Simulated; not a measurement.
The numbers come from plane-wave PAW DFT: PBEsol, no spin polarisation, 420 eV, 8×8×4 Γ-centred k points, fermi-dirac occupations (width 0.1 eV). Nothing was relaxed.

Computed maps in the lattice plane spanned by a (left to right, 4.08 Å, 12 points from zero) and b (bottom to top, 4.08 Å, 12 points from zero), 90° apart, at height 0.000 along c. The fields are smooth PAW ones with compensation charges, not the true ones near nuclei.

Valence density. Digits on a logarithmic scale: 0 up to 0.03 e/Å³, each further digit a factor of 1.6, 9 from 1.3 e/Å³ up:
```
569996544444
599999543334
699999643334
599999543334
569996544444
555655555655
544444569996
543334599999
643334699999
543334599999
544444569996
555655555655
```

ELF. Ten even steps from '0' (0.05) to '9' (0.93):
```
211111221112
113631110001
116961110001
113631110001
211111221112
321112321112
221112211111
110001113631
110001116961
110001113631
221112211111
321112321112
```

Task: The cell is SrCuSeF. Which atoms lie within 0.2 Å of this plane, and where (fractions of a and b)?

Result: Cu at (0.25, 0.75), Cu at (0.75, 0.25). The whole cell:
```
Sr Se Cu F
1.0
     4.07961    0.00000    0.00000
     0.00000    4.07961    0.00000
     0.00000    0.00000    8.92957
Sr Se Cu F
2 2 2 2
Direct
  0.25000 0.25000 0.16770
  0.75000 0.75000 0.83230
  0.25000 0.25000 0.66480
  0.75000 0.75000 0.33520
  0.25000 0.75000 0.00000
  0.75000 0.25000 0.00000
  0.25000 0.75000 0.50000
  0.75000 0.25000 0.50000
```

Origin: a known structure type with other elements, at an estimated volume, so it need not be a known compound. Caveats: many states at the Fermi level without spin polarisation, so a magnetic state may lie lower; atoms or cell far from equilibrium.

Run time: the run behind this (8 atoms in its input) took 1.7 min of wall time on one thread (processor not recorded). The program was a development build.
